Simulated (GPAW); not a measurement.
B:

```
B
1.0
     1.62456    0.00000    0.00000
     0.00000    2.86615    0.00000
     0.00000    0.00000    3.91440
B
2
Cartesian
  0.0000 1.4331 2.3849
  0.8123 0.0000 1.5295
```

The cell was built by a generator and needn't be a form met in nature.

```yaml
Program: GPAW 26.7.0
Task: relaxation of cell and atoms
Functional: LDA
Potentials_or_basis: the program's PAW data sets (release 1.2.1) made for this functional
Cutoff: 800 eV
Basis: pw
k_mesh: 16 × 9 × 7
Occupations: fermi-dirac, width 0.05 eV
Spin: no spin polarisation
```

At the start: pressure -6.5 GPa; volume 9.11 Å³/atom.

Problem. How do energy, volume and symmetry change on relaxing?

Solution. Over 11 steps the energy falls by 17.1 meV/atom and the volume is 8.14 Å³/atom (-10.6 %); space group Pmmn (No. 59, to 0.05 Å).

Step by step:
```
step  energy change (eV)  largest force (eV/Å)  pressure (GPa)  volume (Å³)
   1              0.0000                0.2278           -6.50        18.23
   2             -0.0063                0.1785           -4.76        18.08
   3             -0.0138                0.0019           -0.21        17.69
   4             -0.0151                0.0287           -0.07        17.63
   5             -0.0203                0.1329           -0.55        17.34
   6             -0.0221                0.1679           -0.85        17.19
   7             -0.0246                0.1904           -1.15        16.97
   8             -0.0293                0.1551           -1.41        16.61
   9             -0.0332                0.0638           -0.95        16.32
  10             -0.0341                0.0183           -0.33        16.30
  11             -0.0341                0.0113           -0.10        16.29
```

Final structure:
```
CELL_PARAMETERS angstrom
1.61700 0.00000 0.00000
0.00000 2.82283 0.00000
0.00000 0.00000 3.56796
ATOMIC_POSITIONS crystal
B 0.00000 0.50000 0.61381
B 0.50000 0.00000 0.38619
```

Caveat: the real-space grid changes only in steps as the cell moves.

Cost: the LDA cell relaxation behind this (2 atoms in its input) took 2.8 min (wall time) on one thread of Arm Neoverse V2. The host was shared, so the time is rough.
